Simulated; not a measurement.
**An added N started as a split pair with a Sr atom in cubic perovskite SrZrO3, 41 atoms, charge 0**

Level of theory: DFT, PBEsol, PAW, plane waves.

Input:

```yaml
crystal:
  lattice:
    - [8.260000, 0.000000, 0.000000]
    - [0.000000, 8.260000, 0.000000]
    - [0.000000, 0.000000, 8.260000]
  atoms:
    - { symbol: Sr, position: [0.002248, 0.999432, 0.999464] }
    - { symbol: Sr, position: [0.002207, 0.994171, 0.497987] }
    - { symbol: Sr, position: [0.999033, 0.496514, 0.001898] }
    - { symbol: Sr, position: [0.998360, 0.498890, 0.499133] }
    - { symbol: Sr, position: [0.501877, 0.005130, 0.998485] }
    - { symbol: Sr, position: [0.501827, 0.000765, 0.501327] }
    - { symbol: Sr, position: [0.496368, 0.502255, 0.996999] }
    - { symbol: Sr, position: [0.373365, 0.375079, 0.500687], spin: 0.5 }
    - { symbol: Zr, position: [0.252892, 0.250809, 0.247196] }
    - { symbol: Zr, position: [0.246955, 0.248406, 0.752187] }
    - { symbol: Zr, position: [0.246578, 0.745398, 0.250452] }
    - { symbol: Zr, position: [0.246623, 0.750832, 0.751565] }
    - { symbol: Zr, position: [0.749009, 0.251414, 0.249648] }
    - { symbol: Zr, position: [0.749350, 0.251911, 0.750506] }
    - { symbol: Zr, position: [0.750124, 0.752086, 0.248444] }
    - { symbol: Zr, position: [0.748431, 0.748410, 0.749557] }
    - { symbol: O, position: [0.249361, 0.255497, 0.000603] }
    - { symbol: O, position: [0.248359, 0.243971, 0.498370] }
    - { symbol: O, position: [0.253620, 0.749570, 0.994280] }
    - { symbol: O, position: [0.248538, 0.753383, 0.496932] }
    - { symbol: O, position: [0.750519, 0.249541, 0.999460] }
    - { symbol: O, position: [0.749987, 0.251019, 0.502172] }
    - { symbol: O, position: [0.752170, 0.751524, 0.002621] }
    - { symbol: O, position: [0.752164, 0.752252, 0.496190] }
    - { symbol: O, position: [0.002552, 0.248261, 0.249741] }
    - { symbol: O, position: [0.998374, 0.249934, 0.745668] }
    - { symbol: O, position: [0.002924, 0.748062, 0.251472] }
    - { symbol: O, position: [0.001194, 0.753238, 0.748943] }
    - { symbol: O, position: [0.499563, 0.252672, 0.244146] }
    - { symbol: O, position: [0.495829, 0.248485, 0.751401] }
    - { symbol: O, position: [0.500449, 0.751369, 0.245594] }
    - { symbol: O, position: [0.497600, 0.750523, 0.753529] }
    - { symbol: O, position: [0.250074, 0.003664, 0.251451] }
    - { symbol: O, position: [0.249018, 0.998258, 0.747601] }
    - { symbol: O, position: [0.251141, 0.498284, 0.251573] }
    - { symbol: O, position: [0.254652, 0.499406, 0.748882] }
    - { symbol: O, position: [0.753237, 0.999618, 0.250323] }
    - { symbol: O, position: [0.747504, 0.000704, 0.750069] }
    - { symbol: O, position: [0.750312, 0.500391, 0.247964] }
    - { symbol: O, position: [0.751114, 0.498889, 0.747481] }
    - { symbol: N, position: [0.626573, 0.625900, 0.502471], spin: 0.5 }
  symmetry: { detect: false }
kpoints:
  mp_grid: { grid: [1, 1, 1], shift: [0.25, 0.25, 0.25] }
hamiltonian:
  xc: pbesol
magnetization:
  spin_polarized: true
scf:
  occupations: { method: fermi_dirac, width: 0.01 }
relax:
  f_tol: 0.03
  max_steps: 80
  escape_saddle: false
  adjacent_minimum: "off"
output:
  forces: true
  eigenvalues: true
  populations: true
```

Launch command:

```sh
dft run in.yaml --threads 8 --pin off --max-ram 13300MiB --runs-dir r --events-out ev --progress --plain
```

Output (machine lines and repeated set-up lines are left out; […] marks rows cut from tables):

```
Pseudopotentials: kind: paw
Functional definition: PBEsol
  exchange = pbesol_x
  correlation = pbesol_c
Crystal: 41 atoms, lattice volume = 563.560 Å³
Basis set: ecut = 420 eV, 11067 PW (Γ), exchange–correlation on 120×120×120 points (8 copies of the dense FFT grid, shifted against one another)
Bands: 204, of which v1, the nominal top of the filled ones, is band 163 counted from 1 (162 counted from 0)
Symmetry: 1 space group operations
k-points: 1
Non-local potential: Sr, projectors of the file, l = 0: 3, l = 1: 2, l = 2: 2
Non-local potential: Zr, projectors of the file, l = 0: 3, l = 1: 2, l = 2: 2, l = 3: 2
Non-local potential: O, projectors of the file, l = 0: 2, l = 1: 2, l = 2: 1
Non-local potential: N, projectors of the file, l = 0: 2, l = 1: 2, l = 2: 1
PAW form: soft (Blöchl's): semilocal exchange-correlation on the pseudo side does not see the compensation charge
PAW frozen core: Sr, regenerated for the run's functional, and the local potential with it (the file was generated under x = pbe(κ = 0.804, μ = 0.2195149727645171), c = pbe(β = 0.06672455060314922))
[…]
Initial density: superposition of atomic densities (chi_scale 0.1, normalization cell, long waves kept (reshape's long-wave potential 0.26 eV rms))
Starting moments: Σ|m| = 1 μB on 2 of 41 sites
Initial wavefunctions: pseudopotential atomic-orbital guess
Functional: x = pbesol(κ = 0.804, μ = 0.12345679012345678), c = pbesol(β = 0.046)
SCF iter   1: F=—  HF=-74868.188783 eV  |F-HF|=—  |Δ(HF+E_count)|=         —  Δρ=4.52e-2 (↑4.52e-2 ↓4.26e-2)  dr2=9.41e1  dr2_m=1.36e-1  M=0.453 μB ∫|m|=0.707 μB  β_m=0.30  ethr=3.10e-3  ⟨swp⟩=9.0  Hψ=2195  notcnv=0  defer=28
Mixer restart at iter 1: flushing history
[…]
spin=Collinear: Kerker preconditioning applied to the charge; magnetization (m = ρ↑ − ρ↓) channel mixes plain (no charge-response kernel on spin).
SCF iter   2: F=—  HF=-74861.303847 eV  |F-HF|=—  |Δ(HF+E_count)|=    6.88e0  Δρ=2.75e-2 (↑2.48e-2 ↓2.75e-2)  dr2=3.44e1  dr2_m=2.36e-1  M=1.214 μB ∫|m|=1.246 μB  β_m=0.47  ethr=3.10e-3  ⟨swp⟩=3.5  Hψ=736  notcnv=0  defer=68
[…]
spin=Collinear: Resta preconditioning applied to the charge; magnetization (m = ρ↑ − ρ↓) channel mixes plain (no charge-response kernel on spin).
[…]
Mixer restart at iter 6: flushing history
[…]
SCF 1 converged in 11 iterations: F = -74858.005086 eV  dr2 = 4.88e-6
[…]
relax step   1: F+E_penalty+E_count = -74858.00508565 eV  Δ(F+E_penalty+E_count) = +0.000e0 eV  max|allowed force component| = 2.914e1 eV/Å  Δτ_max = 0.0000 Å  (11 SCF iters, dr2 threshold 2.25e-5 eV, accepted)
Initial density: handed on by an earlier stage of this run
Starting moments: Σ|m| = 1 μB on 2 of 41 sites; this step starts from the density that it was given
Initial wavefunctions: those handed on with the density
[…]
spin=Collinear: Resta preconditioning applied to the charge; magnetization (m = ρ↑ − ρ↓) channel mixes plain (no charge-response kernel on spin).
[…]
relax step   2: F+E_penalty+E_count = -74866.29801960 eV  Δ(F+E_penalty+E_count) = -8.293e0 eV  max|allowed force component| = 1.340e1 eV/Å  Δτ_max = 0.1932 Å  (7 SCF iters, dr2 threshold 1.00e-4 eV, accepted)
[…]
spin=Collinear: Resta preconditioning applied to the charge; magnetization (m = ρ↑ − ρ↓) channel mixes plain (no charge-response kernel on spin).
Mixer restart at iter 3: flushing history
relax step   3: F+E_penalty+E_count = -74869.78988783 eV  Δ(F+E_penalty+E_count) = -3.492e0 eV  max|allowed force component| = 6.148e0 eV/Å  Δτ_max = 0.1944 Å  (6 SCF iters, dr2 threshold 1.00e-4 eV, accepted)
[…]
spin=Collinear: Resta preconditioning applied to the charge; magnetization (m = ρ↑ − ρ↓) channel mixes plain (no charge-response kernel on spin).
relax step   4: F+E_penalty+E_count = -74871.54474076 eV  Δ(F+E_penalty+E_count) = -1.755e0 eV  max|allowed force component| = 2.890e0 eV/Å  Δτ_max = 0.1946 Å  (6 SCF iters, dr2 threshold 1.00e-4 eV, accepted)
[…]
spin=Collinear: Resta preconditioning applied to the charge; magnetization (m = ρ↑ − ρ↓) channel mixes plain (no charge-response kernel on spin).
relax step   5: F+E_penalty+E_count = -74873.14156588 eV  Δ(F+E_penalty+E_count) = -1.597e0 eV  max|allowed force component| = 1.331e0 eV/Å  Δτ_max = 0.2000 Å  (7 SCF iters, dr2 threshold 1.00e-4 eV, accepted)
[…]
spin=Collinear: Resta preconditioning applied to the charge; magnetization (m = ρ↑ − ρ↓) channel mixes plain (no charge-response kernel on spin).
relax step   6: F+E_penalty+E_count = -74874.14997227 eV  Δ(F+E_penalty+E_count) = -1.008e0 eV  max|allowed force component| = 6.931e-1 eV/Å  Δτ_max = 0.2000 Å  (7 SCF iters, dr2 threshold 1.00e-4 eV, accepted)
[…]
spin=Collinear: Resta preconditioning applied to the charge; magnetization (m = ρ↑ − ρ↓) channel mixes plain (no charge-response kernel on spin).
relax step   7: F+E_penalty+E_count = -74874.68228871 eV  Δ(F+E_penalty+E_count) = -5.323e-1 eV  max|allowed force component| = 9.052e-1 eV/Å  Δτ_max = 0.2000 Å  (6 SCF iters, dr2 threshold 1.00e-4 eV, accepted)
[…]
spin=Collinear: Resta preconditioning applied to the charge; magnetization (m = ρ↑ − ρ↓) channel mixes plain (no charge-response kernel on spin).
relax step   8: F+E_penalty+E_count = -74875.00149577 eV  Δ(F+E_penalty+E_count) = -3.192e-1 eV  max|allowed force component| = 7.981e-1 eV/Å  Δτ_max = 0.2000 Å  (6 SCF iters, dr2 threshold 1.00e-4 eV, accepted)
[…]
spin=Collinear: Resta preconditioning applied to the charge; magnetization (m = ρ↑ − ρ↓) channel mixes plain (no charge-response kernel on spin).
relax step   9: F+E_penalty+E_count = -74875.23363372 eV  Δ(F+E_penalty+E_count) = -2.321e-1 eV  max|allowed force component| = 1.042e0 eV/Å  Δτ_max = 0.1927 Å  (7 SCF iters, dr2 threshold 1.00e-4 eV, accepted)
[…]
spin=Collinear: Resta preconditioning applied to the charge; magnetization (m = ρ↑ − ρ↓) channel mixes plain (no charge-response kernel on spin).
relax step  10: F+E_penalty+E_count = -74875.35136062 eV  Δ(F+E_penalty+E_count) = -1.177e-1 eV  max|allowed force component| = 2.646e-1 eV/Å  Δτ_max = 0.2000 Å  (6 SCF iters, dr2 threshold 1.00e-4 eV, accepted)
preconditioner: auto → Resta (q_TF=auto, 2.489 Å⁻¹)  ε∞=3.8  [insulator: Δε(μ)=0.827 eV  Ē_g=16.094 eV  σ=0.010 eV  W_gap=1.00  n_scr=146 (ndim 8)  ℏωp=26.8 eV  f_vac=0.000  D(μ)=0.00/eV (n_scr^D=0)  ε∞_Penn≈3.8]
spin=Collinear: Resta preconditioning applied to the charge; magnetization (m = ρ↑ − ρ↓) channel mixes plain (no charge-response kernel on spin).
relax step  11: F+E_penalty+E_count = -74875.33915106 eV  Δ(F+E_penalty+E_count) = +1.221e-2 eV  max|allowed force component| = 5.006e-1 eV/Å  Δτ_max = 0.2000 Å  (9 SCF iters, dr2 threshold 4.51e-6 eV, rejected (line search))
preconditioner: auto → Resta (q_TF=auto, 2.489 Å⁻¹)  ε∞=3.8  [insulator: Δε(μ)=0.918 eV  Ē_g=16.116 eV  σ=0.010 eV  W_gap=1.00  n_scr=146 (ndim 8)  ℏωp=26.8 eV  f_vac=0.001  D(μ)=0.00/eV (n_scr^D=0)  ε∞_Penn≈3.8]
spin=Collinear: Resta preconditioning applied to the charge; magnetization (m = ρ↑ − ρ↓) channel mixes plain (no charge-response kernel on spin).
relax step  12: F+E_penalty+E_count = -74875.37138529 eV  Δ(F+E_penalty+E_count) = -2.002e-2 eV  max|allowed force component| = 3.472e-1 eV/Å  Δτ_max = 0.0975 Å  (10 SCF iters, accepted)
preconditioner: auto → Resta (q_TF=auto, 2.489 Å⁻¹)  ε∞=3.8  [insulator: Δε(μ)=0.873 eV  Ē_g=16.112 eV  σ=0.010 eV  W_gap=1.00  n_scr=146 (ndim 8)  ℏωp=26.8 eV  f_vac=0.000  D(μ)=0.00/eV (n_scr^D=0)  ε∞_Penn≈3.8]
spin=Collinear: Resta preconditioning applied to the charge; magnetization (m = ρ↑ − ρ↓) channel mixes plain (no charge-response kernel on spin).
relax step  13: F+E_penalty+E_count = -74875.39101624 eV  Δ(F+E_penalty+E_count) = -1.963e-2 eV  max|allowed force component| = 6.014e-2 eV/Å  Δτ_max = 0.0685 Å  (7 SCF iters, dr2 threshold 7.77e-6 eV, accepted)
[…]
preconditioner: auto → Resta (q_TF=auto, 2.489 Å⁻¹)  ε∞=3.8  [insulator: Δε(μ)=0.903 eV  Ē_g=16.101 eV  σ=0.010 eV  W_gap=1.00  n_scr=146 (ndim 8)  ℏωp=26.8 eV  f_vac=0.000  D(μ)=0.00/eV (n_scr^D=0)  ε∞_Penn≈3.8]
spin=Collinear: Resta preconditioning applied to the charge; magnetization (m = ρ↑ − ρ↓) channel mixes plain (no charge-response kernel on spin).
[…]
SCF 14 converged in 8 iterations: F = -74875.392287 eV  dr2 = 1.24e-8
  greatest PAW one-centre occupation: 0.996 electrons in one spin orbital (limit 2), on the Zr atom at site 9 (counted from 0), in its partial waves of l = 0
relax step  14: F+E_penalty+E_count = -74875.39228748 eV  Δ(F+E_penalty+E_count) = -1.271e-3 eV  max|allowed force component| = 3.229e-2 eV/Å  Δτ_max = 0.0266 Å  (8 SCF iters, accepted)
[…]
preconditioner: auto → Resta (q_TF=auto, 2.489 Å⁻¹)  ε∞=3.8  [insulator: Δε(μ)=0.897 eV  Ē_g=16.100 eV  σ=0.010 eV  W_gap=1.00  n_scr=146 (ndim 8)  ℏωp=26.8 eV  f_vac=0.000  D(μ)=0.00/eV (n_scr^D=0)  ε∞_Penn≈3.8]
spin=Collinear: Resta preconditioning applied to the charge; magnetization (m = ρ↑ − ρ↓) channel mixes plain (no charge-response kernel on spin).
[…]
SCF iter   6: F=-74875.392549 eV  HF=-74875.392549 eV  |F-HF|=2.65e-8  |Δ(HF+E_count)|=   1.41e-7  Δρ=2.14e-6 (↑2.13e-6 ↓2.14e-6)  dr2=8.14e-8  dr2_m=2.49e-9  M=1.000 μB ∫|m|=1.083 μB  β_m=0.73  ethr=3.08e-11  ⟨swp⟩=9.5  Hψ=1990  notcnv=0
SCF iter   7: F=-74875.392549 eV  HF=-74875.392549 eV  |F-HF|=1.48e-8  |Δ(HF+E_count)|=   1.30e-8  Δρ=1.22e-6 (↑1.17e-6 ↓1.22e-6)  dr2=2.61e-8  dr2_m=4.71e-10  M=1.000 μB ∫|m|=1.083 μB  ethr=2.51e-11  ⟨swp⟩=2.0  Hψ=1205  notcnv=0
SCF 15 converged in 7 iterations: F = -74875.392549 eV  dr2 = 2.61e-8
relax step  15: F+E_penalty+E_count = -74875.39254929 eV  Δ(F+E_penalty+E_count) = -2.618e-4 eV  max|allowed force component| = 1.132e-2 eV/Å  Δτ_max = 0.0133 Å  (7 SCF iters, accepted)
SCF converged after 7 iterations
Magnetization: 1.0000 μB (163.0000 up, 162.0000 down)
Absolute magnetization: 1.0837 μB (∫|ρ↑−ρ↓|, with the PAW one-centre terms)
Spin contamination: 0.0031 ħ² per cell (⟨S²⟩ above its minimum at these occupations)
Per-site moments (μB) at R_I (Å): [(-2.360348390951307e-5, 1.045520041561017), (0.003202959027496968, 1.0689297148302768), (0.0003428452768212988, 1.0169289431690023), (0.004776549532609838, 1.0434526620831879), (-7.744449926777179e-5, 1.0518841980303126), (0.006653542056008654, 1.038358596732219), (0.00010818925408338282, 1.0499681814401798), (0.011222138770217537, 1.0549210617033213), (-1.637922
Free energy (F): -74875.392549 eV
Harris-Foulkes:  -74875.392549 eV  (|F-HF|=1.48e-8)
Internal energy: -74875.392549 eV  (E = F + TS)
E sigma→0 (E₀):  -74875.392549 eV
Fermi energy:    9.949933 eV
--- Per-component energies (eV) ---
  E_band       = -1328.144376
  E_kinetic    = 8982.036298
  E_local      = -18009.987181  (includes V_loc(G=0)·N_el)
  E_nonlocal   = 3447.275850
  E_hartree    = 5633.143706
  E_xc         = -4492.599511
  E_vxc        = -5170.807799  (∫ρ·V_xc dr)
  E_paw        = -48121.284259  (= ΣΔE_a)
  E_vpaw       = -1843.008429  (= ΣTr[D̂ρ^β])
  E_aug_tail   = 0.058854  (compensation charges beyond the density's cutoff)
  E_ewald      = -22317.311857
  E_core_change = 3.275551  (= ΣΔE_core)
  E_smearing   = -0.000000  (= −TS)
  E_closure    = -0.000000  (closes the sum)
  Σ components = -74875.392549   (vs F -74875.392549, Δ=0.00e0)
--- Forces (eV/Å), atoms counted from 1 ---
  atom   1  Sr    -0.00132853    -0.00040789     0.00010767
  atom   2  Sr     0.00179623    -0.00266134    -0.00055204
  atom   3  Sr     0.00150396     0.00223056     0.00041054
  atom   4  Sr    -0.00202864     0.00286493    -0.00045886
  atom   5  Sr     0.00089171    -0.00438524    -0.00010082
  atom   6  Sr     0.00077981    -0.00182823    -0.00052441
  atom   7  Sr     0.00128007     0.00392354     0.00169066
  atom   8  Sr    -0.00032746    -0.00009943    -0.00124096
  atom   9  Zr     0.00046624    -0.00168783    -0.00104112
  atom  10  Zr    -0.00179717     0.00008860    -0.00019406
  atom  11  Zr     0.00607034    -0.00029205    -0.00271524
  atom  12  Zr    -0.00187977    -0.00114707     0.00170478
  atom  13  Zr     0.00045733     0.00069326     0.00005934
  atom  14  Zr    -0.00235471     0.00222021     0.00089045
  atom  15  Zr    -0.00401333    -0.00381180     0.00657447
  atom  16  Zr     0.00344771    -0.00374671     0.00388003
  atom  17  O      0.00217434    -0.00187710    -0.00159458
  atom  18  O     -0.00108641    -0.00116060     0.00136234
  atom  19  O     -0.00262606    -0.00098843    -0.00440050
  atom  20  O     -0.00288564     0.00180535     0.00409972
  atom  21  O      0.00069211    -0.00126919    -0.00193642
  atom  22  O     -0.00187588     0.00222311     0.00009135
  atom  23  O     -0.00206685     0.00055036    -0.00062818
  atom  24  O      0.00180925     0.00490217     0.00311738
  atom  25  O     -0.00053334    -0.00206031    -0.00072733
  atom  26  O      0.00025896    -0.00039391     0.00041172
  atom  27  O      0.00046700    -0.00173406     0.00316125
  atom  28  O      0.00229199     0.00090114     0.00473087
  atom  29  O     -0.00030832     0.00130864     0.00035614
  atom  30  O      0.00079605    -0.00150163     0.00200507
  atom  31  O     -0.00388549    -0.00007991    -0.01131784
  atom  32  O      0.00182161     0.00211651    -0.00396062
  atom  33  O     -0.00099880     0.00109895     0.00146596
  atom  34  O      0.00072547     0.00054008     0.00032479
  atom  35  O      0.00026733     0.00153141     0.00158218
  atom  36  O      0.00044830     0.00055026    -0.00019218
  atom  37  O     -0.00036172    -0.00245906     0.00142459
  atom  38  O     -0.00086154    -0.00070161    -0.00089386
  atom  39  O      0.00292101     0.00078936    -0.00073857
  atom  40  O      0.00016185    -0.00076503    -0.00216660
  atom  41  N     -0.00021695     0.00468996    -0.00410718
  max |Σ_I F_I| component: 9.21e-5 eV/Å
--- Band table (eV) ---
  k-point 0 ↑: bands = ["-38.0201", "-38.0164", "-37.9684", "-37.9646", "-37.9360", "-37.9320", "-37.8018", "-37.7985", "-23.5478", "-23.5168", "-23.4222", "-23.3621", "-23.3531", "-23.3400", "-23.3183", "-23.2933", "-16.7317", "-16.4174", "-16.4124", "-16.3905", "-16.3847", "-16.3684", "-16.3642", "-16.3434", "-16.3294", "-16.3258", "-16.2384", "-16.2291", "-16.2281", "-16.2257", "-16.2144", "-16 …
  k-point 0 ↓: bands = ["-38.0197", "-38.0160", "-37.9685", "-37.9647", "-37.9416", "-37.9376", "-37.8021", "-37.7988", "-23.5445", "-23.5050", "-23.4172", "-23.3615", "-23.3469", "-23.3398", "-23.3179", "-23.2933", "-16.7005", "-16.4173", "-16.4122", "-16.3904", "-16.3844", "-16.3686", "-16.3644", "-16.3482", "-16.3294", "-16.3258", "-16.2413", "-16.2319", "-16.2281", "-16.2258", "-16.2141", "-16 …
--- Relaxed structure (15 steps of the walk, 14 accepted, 0 SCFs on fresh bases) ---
  F+E_penalty+E_count = -74875.39254929 eV   max|allowed force component| = 1.132e-2 eV/Å
  atoms:
    - { symbol: Sr, position: [0.004882056054499595, 0.9902892856230957, 0.9989089688235777] }
    - { symbol: Sr, position: [-0.0047955154415529125, 0.988962634105016, 0.49946857578923304] }
    - { symbol: Sr, position: [0.9955700668868818, 0.5007683520906547, -0.0007936651649050674] }
    - { symbol: Sr, position: [0.9951071943101787, 0.45451311373521847, 0.49894581705336133] }
    - { symbol: Sr, position: [0.5035519532648121, -0.019444933812802084, 0.9993875816418036] }
    - { symbol: Sr, position: [0.48710899991601536, -0.009145419998858732, 0.4993736274296749] }
    - { symbol: Sr, position: [0.48755354042081844, 0.5015609674358726, 0.998670717993313] }
    - { symbol: Sr, position: [0.46395597177949416, 0.4695919760634433, 0.4995038221904753] }
    - { symbol: Zr, position: [0.2432289243696458, 0.2406963708416837, 0.24496300199659324] }
    - { symbol: Zr, position: [0.2431366459223532, 0.24055819193546507, 0.753723519986847] }
    - { symbol: Zr, position: [0.24394227132323273, 0.7430197170049977, 0.2458664708512782] }
    - { symbol: Zr, position: [0.24355588994434393, 0.7430311481387217, 0.7524103807887802] }
    - { symbol: Zr, position: [0.7411384959578574, 0.24278888094550932, 0.24948048096521117] }
    - { symbol: Zr, position: [0.7411141226129396, 0.24275903537574464, 0.7491365566167201] }
    - { symbol: Zr, position: [0.7464357479620447, 0.7451545480695386, 0.24188496980872637] }
    - { symbol: Zr, position: [0.7461701978875511, 0.7452898467326664, 0.7567336439490229] }
    - { symbol: O, position: [0.20681879052358473, 0.2853839076102696, -0.00044967589725395285] }
    - { symbol: O, position: [0.27395217399608335, 0.2093031587252475, 0.4995518363099013] }
    - { symbol: O, position: [0.22767350858792568, 0.6884024544482806, 0.9991648080871404] }
    - { symbol: O, position: [0.2575819881058494, 0.7880980627285421, 0.49924809690232214] }
    - { symbol: O, position: [0.7660227145947629, 0.19887275573286647, 0.9996226336944412] }
    - { symbol: O, position: [0.7180632443437984, 0.29270705069188657, 0.4995630757598912] }
    - { symbol: O, position: [0.7525262642834425, 0.7957174975656481, -0.000624676525341835] }
    - { symbol: O, position: [0.8291468077953967, 0.7129123103022637, 0.4993965288297782] }
    - { symbol: O, position: [-0.0064786984742885335, 0.21890580045110014, 0.2860561120603907] }
    - { symbol: O, position: [0.9931072400232447, 0.21960651699395128, 0.7132661522019893] }
    - { symbol: O, position: [-0.0011717382977611654, 0.7911692530588276, 0.23374300169163367] }
    - { symbol: O, position: [-0.0013279503455829978, 0.7914714863040152, 0.7652622058425879] }
    - { symbol: O, position: [0.49300330465582226, 0.28015102162856914, 0.22556102744925308] }
    - { symbol: O, position: [0.4927292645195294, 0.2786306681049198, 0.7738770436692755] }
    - { symbol: O, position: [0.49172588109564197, 0.7282377618435204, 0.20738344661418312] }
    - { symbol: O, position: [0.4914705581030842, 0.7290623805931005, 0.7898665618543983] }
    - { symbol: O, position: [0.2724200656677084, -0.0025750097178522686, 0.20335112786710194] }
    - { symbol: O, position: [0.2715828401243291, 0.9972398815983284, 0.79572403262554] }
    - { symbol: O, position: [0.2206998847344197, 0.4942856837881874, 0.2956923538099353] }
    - { symbol: O, position: [0.22083071273512342, 0.4940397471388162, 0.7035216942894159] }
    - { symbol: O, position: [0.7150128149266436, 0.9954809766012709, 0.2971092962714701] }
    - { symbol: O, position: [0.7152078476126542, -0.0045085982694488755, 0.7018730538412105] }
    - { symbol: O, position: [0.778122715006068, 0.49766744219389, 0.21242493466691073] }
    - { symbol: O, position: [0.7763200318264304, 0.49782152350316244, 0.7873743721619098] }
    - { symbol: N, position: [0.6653781706849757, 0.7074395520946729, 0.4992484852022039] }
--- Löwdin populations: 41 sites ---
  site symbol       q [e]    m [muB]
     0     Sr      8.2617    -0.0001
     1     Sr      8.2657     0.0007
[…]
    39      O      6.8608     0.0087
    40      N      5.3977     0.6781
  spilling = 0.008863 (of n_electrons = 325.000000)
```

Absolute energies hang on the potentials; compare differences alone.

One k point and one spin start were run, so the state needn't be the lowest, and an added charge can sit in a band of the host.

Time: 47 s of wall time on 8 threads of an EPYC 9R45 processor, on a host shared with other runs; peak host memory 1.7 GiB.
